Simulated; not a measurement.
# Calcium, fcc under r²SCAN: convergence with the Methfessel-Paxton smearing

A convergence test of the Methfessel-Paxton smearing width. The geometry was relaxed under r²SCAN beforehand and stays fixed; 7 values are run, from 0.01 to 1.0 eV. Wanted are the values from which on the energy stays within 10 and 1 meV/atom, and the pressure within 0.5 GPa, of the narrowest run. Within the series other settings stay, but some runs also write fields, which adds to their time. Spin polarisation is left out.

Program: an electronic-structure code. Level of theory: DFT r²SCAN, plane waves with PAW, scalar-relativistic. These are calculated values, not measurements.

### 1 The system as given

The structure is cubic, space group Fm-3m (No. 225). Conventional cell: a = 5.567 Å, b = 5.567 Å, c = 5.567 Å, α = 90.00°, β = 90.00°, γ = 90.00°. Ca (site symmetry m-3m) is surrounded by 12 Ca at 3.94 Å.

Structure file:

```
Ca
1.0
     0.00000    2.78350    2.78350
     2.78350    0.00000    2.78350
     2.78350    2.78350    0.00000
Ca
1
Direct
  0.00000 0.00000 0.00000
```

### 2 Run at 0.01 eV

The run at 0.01 eV.

input.yaml reads:

```yaml
crystal:
  lattice:
    - [0.0, 2.7835023068, 2.7835023068]
    - [2.7835023068, 0.0, 2.7835023068]
    - [2.7835023068, 2.7835023068, 0.0]
  atoms:
    - { symbol: Ca, position: [0.0, 0.0, 0.0] }
hamiltonian:
  xc: r2scan
  pseudopotentials:
    kind: paw
    paw:
      Ca: "pseudopotentials/Ca.paw"
basis:
  ecutwfc: 500
  fft_grid_basis: typed
kpoints:
  mp_grid: { grid: [10, 10, 10], shift: [0, 0, 0] }
magnetization:
  spin_polarized: false
scf:
  occupations: { method: methfessel_paxton, width: 0.01 }
  lower_state_search: "off"
output:
  stress: true
```

The run is started by

```sh
> dft run input.yaml --threads 2 --pin off --max-ram 5120MiB --backend cpu --events-out ev --progress --plain --runs-dir out
```

### 3 Run at 0.03 eV

The run at 0.03 eV.

input.yaml: that of step 2 with these lines changed.

```diff
@@ -21,3 +21,3 @@
 scf:
-  occupations: { method: methfessel_paxton, width: 0.01 }
+  occupations: { method: methfessel_paxton, width: 0.03 }
   lower_state_search: "off"
```

### 4 Run at 0.1 eV

The run at 0.1 eV.

input.yaml: that of step 3 with these lines changed.

```diff
@@ -21,3 +21,3 @@
 scf:
-  occupations: { method: methfessel_paxton, width: 0.03 }
+  occupations: { method: methfessel_paxton, width: 0.1 }
   lower_state_search: "off"
```

### 5 Run at 0.2 eV

The run at 0.2 eV.

input.yaml: that of step 4 with these lines changed.

```diff
@@ -21,3 +21,3 @@
 scf:
-  occupations: { method: methfessel_paxton, width: 0.1 }
+  occupations: { method: methfessel_paxton, width: 0.2 }
   lower_state_search: "off"
```

### 6 Run at 0.3 eV

The run at 0.3 eV.

input.yaml: that of step 5 with these lines changed.

```diff
@@ -21,3 +21,3 @@
 scf:
-  occupations: { method: methfessel_paxton, width: 0.2 }
+  occupations: { method: methfessel_paxton, width: 0.3 }
   lower_state_search: "off"
```

### 7 Run at 0.6 eV

The run at 0.6 eV.

input.yaml: that of step 6 with these lines changed.

```diff
@@ -21,3 +21,3 @@
 scf:
-  occupations: { method: methfessel_paxton, width: 0.3 }
+  occupations: { method: methfessel_paxton, width: 0.6 }
   lower_state_search: "off"
@@ -25 +25,5 @@
   stress: true
+  write_density: true
+  write_potential: true
+  elf: true
+  volumetric_format: npy
```

### 8 Run at 1.0 eV

The run at 1.0 eV.

input.yaml: that of step 7 with these lines changed.

```diff
@@ -21,3 +21,3 @@
 scf:
-  occupations: { method: methfessel_paxton, width: 0.6 }
+  occupations: { method: methfessel_paxton, width: 1.0 }
   lower_state_search: "off"
```

(Steps that only read results are left out.)

Q: Predict the outcome of this session.

As calculated:

```
                                           quantity                       value
       E(σ → 0) stays within 10 meV/atom of 0.01 eV                up to 0.6 eV
                   E(σ → 0) stays within 1 meV/atom                up to 0.6 eV
                      pressure stays within 0.5 GPa                up to 1.0 eV
                                pressure at 0.01 eV                   -0.04 GPa
energy of a separate run on a finer mesh (16×16×16)  +2.1 meV/atom from 0.01 eV
```

In words: The far end, 1.0 eV, lies +10.2 meV/atom and 0.0 GPa from the yardstick. The free energy F moves by +12.8 meV/atom over the range, and the estimate for σ → 0 by +10.2. This scheme cancels the term in the square of the width, so F moves little up to 0.2 eV. The mesh (10×10×10) is fixed, so the narrowest widths carry a k-point error of their own. The yardstick itself is unsettled by 2.1 meV/atom against the finer mesh, so the thresholds above hold only within this series, and wider smearing, which averages over more states, can land nearer the fine-mesh value than the narrowest does.

Run times: 8 timed runs behind this took 1.4 to 3.7 s of wall time each (median 1.5 s), on 2 threads of Arm Neoverse V1. The hosts were shared with other jobs. The program was a development build.
